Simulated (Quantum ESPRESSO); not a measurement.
Runs of Quantum ESPRESSO 7.5 on TiSe. Symmetry: P6_3mc, No. 186, hexagonal system. The conventional cell has a = 4.384 Å, b = 4.384 Å, c = 7.180 Å, α = 90.00°, β = 90.00°, γ = 120.00°. Ti (site symmetry 3m) has 4 Se at 2.69 Å as nearest neighbours. Se (site symmetry 3m) is surrounded by 4 Ti at 2.69 Å. The cell comes from a database or a generator and needn't be the stable form of this composition.

```csv
level,form of the LDA correlation,gap on the mesh (eV),pressure (GPa),moment (μB),largest force (eV/Å)
LDA+U,PZ81,2.27,-1.7,0.00,0.08
PBEsol+U,-,2.45,0.4,0.00,0.07
PW91+U,-,(b),2.3,0.00,0.07
RPBE+U,-,(a),4.4,0.00,0.07
revPBE+U,-,2.82,(c),0.00,0.07
```

Alike in all rows: task single point; potentials or basis SPMS 1.0 PBE; spin collinear, antiferromagnetic start; Ti d U = 6 eV; cell as given; k mesh 5 × 5 × 3; cutoff (eV) 952; smearing gaussian 0.05 eV.

**Question.** Estimate the missing entries.

**Answer.** (a) 2.87; (b) 2.66; (c) 3.9.

Caveats: the potentials were made for another functional, which shifts forces and pressure; an odd mesh through Γ misses points on the zone boundary, where band edges often lie.

A k mesh can miss the band edges, and the runs leave out spin-orbit coupling on Se.

Wall times with 4 atoms in the input: RPBE+U single point, 3 min; PW91+U single point, 3.1 min; PBEsol+U single point, 3.1 min; revPBE+U single point, 3.2 min; LDA+U single point, 3.3 min. They ran on 2 MPI ranks of Arm Neoverse N1. This isn't a like-for-like benchmark. The hosts were shared with other jobs.
